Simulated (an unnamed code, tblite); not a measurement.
## A script for SnGeHF (GFN2-xTB)

These are simulated results from tblite 0.8.0, not measurements. The cell was built from a prototype and was relaxed with r2SCAN in plane waves (unnamed code). It may be hypothetical. It is a single sheet, repeated along a and b, with vacuum along c. All runs are without spin polarisation.

The sheet's in-plane cell has a = 4.421 Å, b = 4.421 Å (γ = 120.0°), and its outermost atoms lie 4.13 Å apart along the normal. Ge has 1 H at 1.54 Å and 3 Sn at 2.64 Å; Sn has 1 F at 1.92 Å and 3 Ge at 2.64 Å; H has 1 Ge at 1.54 Å and 6 H at 4.42 Å; F has 1 Sn at 1.92 Å.

tblite solves periodic systems at the zone centre alone, so the script builds a cluster of 3×3×1 conventional cells (36 atoms), which folds in a coarse mesh of k points.

The script, run.py:

```python
import json
from ase import Atoms
from ase.build import make_supercell
from ase.units import Bohr, GPa, Hartree
from tblite.interface import Calculator

atoms = Atoms(['Ge', 'Sn', 'H', 'F'],
              cell=[[4.4213463, 0.0, 0.0], [-2.21067315, 3.82899821, 0.0], [0.0, 0.0, 32.06586666]],
              scaled_positions=[[0.333333333, 0.666666667, 0.322976704], [0.666666667, 0.333333333, 0.302080036], [0.333333333, 0.666666667, 0.371148543], [0.666666667, 0.333333333, 0.242329773]],
              pbc=True)
cluster = make_supercell(atoms, [[3, 0, 0], [0, 3, 0], [0, 0, 1]])
calc = Calculator('GFN2-xTB', cluster.numbers, cluster.positions / Bohr, lattice=cluster.cell[:] / Bohr, periodic=cluster.pbc)
calc.set('temperature', 0.02 / Hartree)
calc.set('max-iter', 150)
res = calc.singlepoint()
levels = res.get('orbital-energies') * Hartree
nv = round(res.get('orbital-occupations').sum() / 2)
cells = len(cluster) // len(atoms)
out = {'energy_per_cell': res.get('energy') * Hartree / cells, 'homo': levels[nv - 1], 'lumo': levels[nv],
       'stress': (-res.get('virial') * Hartree / cluster.get_volume() / GPa).tolist(), 'charges': res.get('charges')[:len(atoms)].tolist(), 'electrons': 2 * nv / cells}
json.dump(out, open('results.json', 'w'))
for key, value in out.items():
    print(key, value)
```

Command: `python run.py`.

The log:

```
------------------------------------------------------------
  cycle        total energy    energy error   density error
------------------------------------------------------------
      1     -82.42818620765  -8.2520325E+01   6.5780569E-01
      2     -78.62124346340   3.8069427E+00   6.6790417E-01
      3     -82.46875881487  -3.8475154E+00   7.5101374E-01
      4     -69.69377517345   1.2774984E+01   1.1904021E+00
      5     -79.92262716748  -1.0228852E+01   4.3532336E-01
      6     -83.83039661765  -3.9077695E+00   7.5453502E-02
      7     -84.15810846441  -3.2771185E-01   6.1176303E-02
      8     -84.22098779205  -6.2879328E-02   1.7036912E-02
      9     -84.22612687254  -5.1390805E-03   7.1862256E-03
     10     -84.22540114702   7.2572552E-04   8.3895933E-03
     11     -84.22513350830   2.6763872E-04   7.4735841E-03
     12     -84.22647738636  -1.3438781E-03   4.1384141E-03
     13     -84.22657364600  -9.6259636E-05   3.1311109E-03
     14     -84.22661176016  -3.8114158E-05   8.2679400E-04
     15     -84.22661617941  -4.4192552E-06   5.0889417E-04
     16     -84.22662055768  -4.3782718E-06   2.2445596E-04
     17     -84.22662062714  -6.9459830E-08   1.5956942E-04
     18     -84.22662070383  -7.6689034E-08   2.1671035E-05
     19     -84.22662070439  -5.5490545E-10   1.8341667E-05
------------------------------------------------------------

energy_per_cell -254.6581210572271
homo -10.852883684296792
lumo -10.852883350530503
stress [[0.8915982066076632, -1.4381682564053606e-06, -8.187485578934411e-07], [-1.4381682563927066e-06, 0.8915965408867907, 4.7612929745317656e-07], [-8.187485579044e-07, 4.7612929745180193e-07, 0.17405559176032467]]
charges [0.08495302556918913, 0.21513265673732904, -0.05423987698228494, -0.24584544860312674]
electrons 16.0
```

The cycle table is in hartree for the whole cluster, and the lines after it are in eV (the energy for one cell). The printed stress is in GPa and positive in compression, and the pressure is its mean diagonal, here averaged over the vacuum too.

GFN2-xTB gives no gap at the points read. On the same cell, plane-wave PBE (unnamed code, 6×6×1 k points and the special points) gives a gap of 0.32 eV and r2SCAN a gap of 0.58 eV; on shared hosts these took about 14 and 41 core-seconds on the 4-atom cell. Spin-orbit coupling, left out in all these runs, can cut or reorder the gap by tenths of an eV, up to about 1 eV with Pb or Bi.

xTB was fitted mostly to molecules, and a small cluster samples few k points, so gaps, pressures and kinks along a curve can be far from a solid's.

Spin-orbit coupling is left out, which matters wherever the heavy atoms make up the band edges.
